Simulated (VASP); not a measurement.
# W: surface energy

W, slab, 5 atoms in the cell. R2SCAN; PAW potentials W_sv (PBE set).

Crystal: W, Im-3m; Vacuum (Å): 20; k-point spacing in the plane (1/Å): 0.15; Face: (1 0 0); Atomic planes: 5; Starting cell: bulk cell relaxed first with the same functional.

## Input

INCAR.step1:
```
PREC     = Accurate       # precision mode
ENCUT    = 290            # plane-wave cutoff, eV
EDIFF    = 1E-6           # SCF threshold, eV
ISMEAR   = 1              # smearing method
SIGMA    = 0.1            # smearing width, eV
LREAL    = False          # projectors in reciprocal space
LASPH    = True           # aspherical terms in the spheres
ALGO     = Normal         # electronic algorithm
NELM     = 120            # most SCF steps
LWAVE    = False          # write WAVECAR
LCHARG   = False          # write CHGCAR
METAGGA  = R2SCAN         # meta-GGA
LMIXTAU  = True         
KPAR     = 8             
```

INCAR.step2, as INCAR.step1 but for:
```
+ LVHAR = True
+ LVACPOTAV = True
+ LDIPOL = True
+ IDIPOL = 3
+ DIPOL = 0.5 0.5 0.5
```

KPOINTS.step1:
```
Automatic mesh
0
Gamma
  14 14 34
  0 0 0
```

KPOINTS.step2:
```
Automatic mesh
0
Gamma
  14 14 1
  0 0 0
```

POSCAR.step1:
```
W
1.0
    3.1711076688      0.0000000000      0.0000000000
    0.0000000000      3.1711076688      0.0000000000
    1.5855538344      1.5855538344      1.5855538344
W
1
Direct
    0.0000000000      0.0000000000      0.0000000000
```

POSCAR.step2:
```
W
1.0
    3.1711076688      0.0000000000      0.0000000000
    0.0000000000      3.1711076688      0.0000000000
    0.0000000000      0.0000000000     26.3422153374
W
5
Direct
    0.2500000000      0.2500000000      0.3796187933
    0.7500000000      0.7500000000      0.4398093967
    0.2500000000      0.2500000000      0.5000000000
    0.7500000000      0.7500000000      0.5601906033
    0.2500000000      0.2500000000      0.6203812067
```

Commands (each step's output is kept before the next begins):
```
cat potpaw_PBE.64/W_sv/POTCAR > POTCAR
cp INCAR.step1 INCAR
cp KPOINTS.step1 KPOINTS
cp POSCAR.step1 POSCAR
mpirun -np 8 vasp_std > vasp.out
rm WAVECAR CHG
cp INCAR.step2 INCAR
cp KPOINTS.step2 KPOINTS
cp POSCAR.step2 POSCAR
mpirun -np 8 vasp_std > vasp.out
```

## Result

- Surface energy, atoms not relaxed (J/m²): 4.72
- Work function, upper and lower face (eV): 4.33, 4.33

Work function: 4.33 eV on both faces.

Limits: The atoms keep their starting positions, so the number serves for convergence, not as the relaxed result.

VASP 6.6.1 took 374 s on 8 cores (Intel Xeon 6975P-C (Granite Rapids)), a shared host.
